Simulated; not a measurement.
An input:

```yaml
crystal:
  lattice:
    - [5.2260471121, 0.0, 0.0]
    - [0.0, 5.2260471121, 0.0]
    - [0.0, 0.0, 5.2260471121]
  atoms:
    - { symbol: "N", position: [0.0603831954, 0.0603831954, 0.0603831954] }
    - { symbol: "N", position: [0.4396168046, 0.9396168046, 0.5603831954] }
    - { symbol: "N", position: [0.5603831954, 0.4396168046, 0.9396168046] }
    - { symbol: "N", position: [0.9396168046, 0.5603831954, 0.4396168046] }
    - { symbol: "N", position: [0.9396168046, 0.9396168046, 0.9396168046] }
    - { symbol: "N", position: [0.5603831954, 0.0603831954, 0.4396168046] }
    - { symbol: "N", position: [0.4396168046, 0.5603831954, 0.0603831954] }
    - { symbol: "N", position: [0.0603831954, 0.4396168046, 0.5603831954] }
hamiltonian:
  xc: lda
  pseudopotentials:
    kind: paw
    paw:
      "N": "pseudopotentials/N.paw"
basis:
  ecutwfc: 420
  fft_grid_basis: typed
kpoints:
  mp_grid: { grid: [6, 6, 6], shift: [0, 0, 0] }
magnetization:
  spin_polarized: false
scf:
  occupations: { method: fermi_dirac, width: 0.05 }
```

and its output:

```
Warning: the record states the generating functional pbe (its physics header spells it `PBE`), which answers neither for hamiltonian.xc's functional nor for the lda family's — results may be inconsistent (PPs are generated against a specific XC)
Engine: dft, x86_64-unknown-linux-gnu
Pseudopotentials: kind: paw
Pseudopotential: N, paw, valence charge 5, recommended cutoff 420 eV (normal) 
Functional definition: SPW92
  exchange = slater_x
  correlation = pw_c
Crystal: 8 atoms, lattice volume = 142.732 Å³
Basis set: ecut = 420 eV, 2801 PW (Γ)
Bands: 28, of which v1, the nominal top of the filled ones, is band 20 counted from 1 (19 counted from 0)
Symmetry: 24 space group operations
Space group: Pa-3 (ITA 205), of the structure as read, at distance tolerance 5.2e-5 Å
k-points: 24 of 216
Non-local potential: N, projectors of the file, l = 0: 2, l = 1: 2, l = 2: 1
PAW form: soft (Blöchl's): semilocal exchange-correlation on the pseudo side does not see the compensation charge
PAW frozen core: N, regenerated for the run's functional, and the local potential with it (the file was generated under x = pbe(κ = 0.804, μ = 0.2195149727645171), c = pbe(β = 0.06672455060314922))
PAW one-centre angular grid: N, 110 points (default); XC on 64 Gauss nodes
Initial density: superposition of atomic densities (neutral atoms: chi_scale 0, normalization atom), corrected by the library's trained network
Initial wavefunctions: pseudopotential atomic-orbital guess
Functional: x = slater, c = lda
SCF iter   1: F=—  HF=-2989.125617 eV  |F-HF|=—  |Δ(HF+E_count)|=         —  Δρ=7.13e-3  dr2=7.28e-2  ethr=1.77e-3  ⟨swp⟩=5.7  Hψ=2955  notcnv=0
SCF iter   2: F=—  HF=-2989.100911 eV  |F-HF|=—  |Δ(HF+E_count)|=   2.47e-2  Δρ=3.25e-3  dr2=1.42e-2  ethr=1.82e-4  ⟨swp⟩=3.0  Hψ=1390  notcnv=0  defer=40
SCF iter   3: F=—  HF=-2989.096856 eV  |F-HF|=—  |Δ(HF+E_count)|=   4.06e-3  Δρ=6.85e-4  dr2=5.21e-4  ethr=3.55e-5  ⟨swp⟩=2.6  Hψ=1003  notcnv=0  defer=40
SCF iter   4: F=—  HF=-2989.097062 eV  |F-HF|=—  |Δ(HF+E_count)|=   2.06e-4  Δρ=9.60e-5  dr2=1.25e-5  ethr=1.30e-6  ⟨swp⟩=2.0  Hψ=1027  notcnv=0  defer=40
SCF iter   5: F=—  HF=-2989.097085 eV  |F-HF|=—  |Δ(HF+E_count)|=   2.33e-5  Δρ=1.79e-5  dr2=5.17e-7  ethr=3.12e-8  ⟨swp⟩=2.2  Hψ=1049  notcnv=0  defer=40
SCF iter   6: F=-2989.097086 eV  HF=-2989.097086 eV  |F-HF|=3.05e-8  |Δ(HF+E_count)|=   1.07e-6  Δρ=2.93e-6  dr2=1.56e-8  ethr=2.50e-10  ⟨swp⟩=2.0  Hψ=1264  notcnv=0
SCF 1 converged in 6 iterations: F = -2989.097086 eV  dr2 = 1.56e-8
SCF converged after 6 iterations
Free energy (F): -2989.097086 eV
Harris-Foulkes:  -2989.097086 eV  (|F-HF|=3.05e-8)
Internal energy: -2989.097086 eV  (E = F + TS)
E sigma→0 (E₀):  -2989.097086 eV
Fermi energy:    -1.008340 eV
--- Per-component energies (eV) ---
  E_band       = -385.380440
  E_kinetic    = 1000.452286
  E_local      = -2704.984065  (includes V_loc(G=0)·N_el)
  E_nonlocal   = 396.510183
  E_hartree    = 829.970751
  E_xc         = -450.427677
  E_vxc        = -574.604509  (∫ρ·V_xc dr)
  E_paw        = -945.978702  (= ΣΔE_a)
  E_vpaw       = -162.696622  (= ΣTr[D̂ρ^β])
  E_aug_tail   = 0.000685  (compensation charges beyond the density's cutoff)
  E_ewald      = -1115.280900
  E_core_change = 0.640352  (= ΣΔE_core)
  E_smearing   = -0.000000  (= −TS)
  E_closure    = 0.000000  (closes the sum)
  Σ components = -2989.097086   (vs F -2989.097086, Δ=0.00e0)
```

Time and hardware: the run behind this (8 atoms in its input) took 2.5 s of wall time on 2 threads (processor not recorded). The program was a development build.
